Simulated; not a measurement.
Computed with DFT PBE, scalar-relativistic, plane waves, PAW. Settings: cutoff 420 eV, Γ-centred meshes spaced at most about 0.3 Å⁻¹, and about 0.25 Å⁻¹ or finer for metals (2π included), Gaussian smearing. No spin polarisation in the final relaxations.

These are static total energies at zero pressure.

Compare these two cells of Nb2SiN2, each relaxed at this level.

A.

```cif
data_structure
_symmetry_space_group_name_H-M 'R-3m:H'
_symmetry_Int_Tables_number 166
_cell_length_a 3.5705
_cell_length_b 3.5705
_cell_length_c 18.8079
_cell_angle_alpha 90.000
_cell_angle_beta 90.000
_cell_angle_gamma 120.000
_cell_volume 207.65
loop_
_atom_site_label
_atom_site_type_symbol
_atom_site_symmetry_multiplicity
_atom_site_Wyckoff_symbol
_atom_site_fract_x
_atom_site_fract_y
_atom_site_fract_z
_atom_site_occupancy
Nb1 Nb 6 c 0.33333 0.66667 0.75084 1
Si1 Si 3 b 0.66667 0.33333 0.83333 1
N1 N 6 c 0.66667 0.33333 0.93764 1
```

B.

```cif
data_structure
_symmetry_space_group_name_H-M 'P-3m1'
_symmetry_Int_Tables_number 164
_cell_length_a 3.4730
_cell_length_b 3.4730
_cell_length_c 6.5190
_cell_angle_alpha 90.000
_cell_angle_beta 90.000
_cell_angle_gamma 120.000
_cell_volume 68.09
loop_
_atom_site_label
_atom_site_type_symbol
_atom_site_symmetry_multiplicity
_atom_site_Wyckoff_symbol
_atom_site_fract_x
_atom_site_fract_y
_atom_site_fract_z
_atom_site_occupancy
Nb1 Nb 2 d 0.33333 0.66667 0.29650 1
Si1 Si 1 a 0.00000 0.00000 0.00000 1
N1 N 2 d 0.33333 0.66667 0.63081 1
```

Question: Which would you expect to be lower, and how large is the difference?

Answer: B is lower, by 0.32 eV/atom. A has space group R-3m (No. 166), 13.8 Å³/atom and no gap on its mesh; B has space group P-3m1 (No. 164), 13.6 Å³/atom and no gap. The shortest distance is 1.96 Å (Si–N) in A and 2.06 Å (Nb–N) in B. In A, around Nb lie 3 N at 2.10 Å and 3 Si at 2.58 Å; Si is surrounded by 2 N at 1.96 Å and 6 Nb at 2.58 Å; around N lie 1 Si at 1.96 Å and 3 Nb at 2.10 Å. In B, Nb has 4 N at 2.06–2.18 Å and 3 Si at 2.79 Å; Si has 6 Nb at 2.79 Å and 6 N at 3.13 Å; around N lie 4 Nb at 2.06–2.18 Å, 3 N at 2.63 Å and 3 Si at 3.13 Å. Both come from invented guesses.

A magnetic state wasn't ruled out in cells without spin, among them R-3m. Cells relaxed within their symmetry can be saddle points.

Of two of the runs behind this (PBE cell relaxation; inputs of 5 atoms), the shorter took 43 s of wall time and the longer 95 s, on one thread of Arm Neoverse V2. Launch command: `dft run input.yaml --threads 1 --pin off --max-ram 2560MiB --backend cpu --events-out ev --progress --plain --runs-dir out`. The hosts were shared, so the times are rough. The program was a development build.
